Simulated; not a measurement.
The calculation used an electronic-structure code, DFT PBE, scalar-relativistic, plane waves, PAW. Settings: cutoff 420 eV, Γ-centred meshes spaced at most about 0.3 Å⁻¹, and about 0.25 Å⁻¹ or finer for metals (2π included), Gaussian smearing. No spin polarisation.

These are static total energies at zero pressure.

Two relaxed structures of ZrAl2N3:

A.

```
Zr Al N
1.0
     2.99339    0.00000    0.00000
    -1.49670    2.59235    0.00000
     0.00000    0.00000    7.54298
Zr Al N
1 2 3
Direct
  0.00000 0.00000 0.50000
  0.66667 0.33333 0.84422
  0.33333 0.66667 0.15578
  0.00000 0.00000 0.00000
  0.66667 0.33333 0.30397
  0.33333 0.66667 0.69603
```

B.

```
Zr Al N
1.0
     2.97425    0.00000    0.00000
    -1.48712    2.57578    0.00000
     0.00000    0.00000   15.81878
Zr Al N
2 4 6
Cartesian
  0.0000 1.7172 11.8641
  1.4871 0.8586 3.9547
  0.0000 1.7172 1.2715
  0.0000 1.7172 6.6379
  1.4871 0.8586 14.5473
  1.4871 0.8586 9.1809
  0.0000 0.0000 10.3962
  0.0000 0.0000 0.0000
  0.0000 0.0000 5.4226
  0.0000 0.0000 13.3320
  0.0000 0.0000 2.4868
  0.0000 0.0000 7.9094
```

Question: Which would you expect to be lower, and how large is the difference?

Answer: A is lower, by 0.34 eV/atom. A has Zr and Al ordered on rock salt sites, space group P-3m1 (No. 164), 9.8 Å³/atom and no gap on its mesh; B has space group P6_3/mmc (No. 194), 10.1 Å³/atom and no gap. Counting N atoms around Al and Zr (those within 1.25 times the shortest such distance or 1.15 times the sum of covalent radii), A and B both have Zr 6, Al 6. The denser one is the lower, and pressure would at first widen the difference. Both come from invented guesses.

A magnetic state wasn't ruled out in cells without spin, among them P-3m1. Cells relaxed within their symmetry can be saddle points.
